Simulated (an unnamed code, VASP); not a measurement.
# MgSiN in VASP and in the unnamed code

```xyz
6
Lattice="3.4861 0.0000 0.0000 0.0000 3.4861 0.0000 0.0000 0.0000 5.8466" Properties=species:S:1:pos:R:3 pbc="T T T"
Mg    1.7430    0.0000    1.0221
Mg    0.0000    1.7430    4.8245
Si    1.7430    0.0000    3.6828
Si    0.0000    1.7430    2.1638
N     1.7430    1.7430    0.0000
N     0.0000    0.0000    0.0000
```

Change from the starting cell: species swapped into the CeClO type (P4/nmm, No. 129).

Alike in both runs: task relaxation of cell and atoms; functional PBE; k mesh 6 × 6 × 4; occupations gaussian, width 0.1 eV; no spin polarisation.

|  | VASP | unnamed code |
| --- | --- | --- |
| version | VASP 6.6.1 | unnamed code |
| potentials or method | VASP PAW PBE potentials, release 64 (Mg, Si, N) | scalar-relativistic, plane waves, PAW |
| plane-wave cutoff (eV) | 600 | 420 |
| valence electrons in the cell | 22 | 38 |

|  | VASP | unnamed code | unnamed code less VASP |
| --- | --- | --- | --- |
| gap on the k mesh at the Fermi level, each at its own relaxed structure (eV) | none | none | - |
| relaxed volume (Å³/atom) | 14.77 | 15.06 | +0.293 |
| relaxed cell length with the largest relative difference (Å) | 7.523 | 7.657 | +0.1337 |
| energy change over the relaxation (meV/atom) | -349 | -362 | -12.9 |

A gap of «none» marks a metal or a gap that the smearing closes. The two sets of potentials don't hold the same shells in valence.

Caveats: the volume moved by over 15 % (VASP).

Time and hardware:

- unnamed code: 26 s of wall time on 1 thread of an Intel Xeon 6975P-C (Granite Rapids), started by `dft run input.yaml --threads 1 --pin off --max-ram 2560MiB --backend cpu --events-out ev --progress --plain --runs-dir out`.

Each run was timed once on a host shared with other jobs, which can slow it. The unnamed code's time covers its whole relaxation, of 14 steps. The unnamed code was a development build.
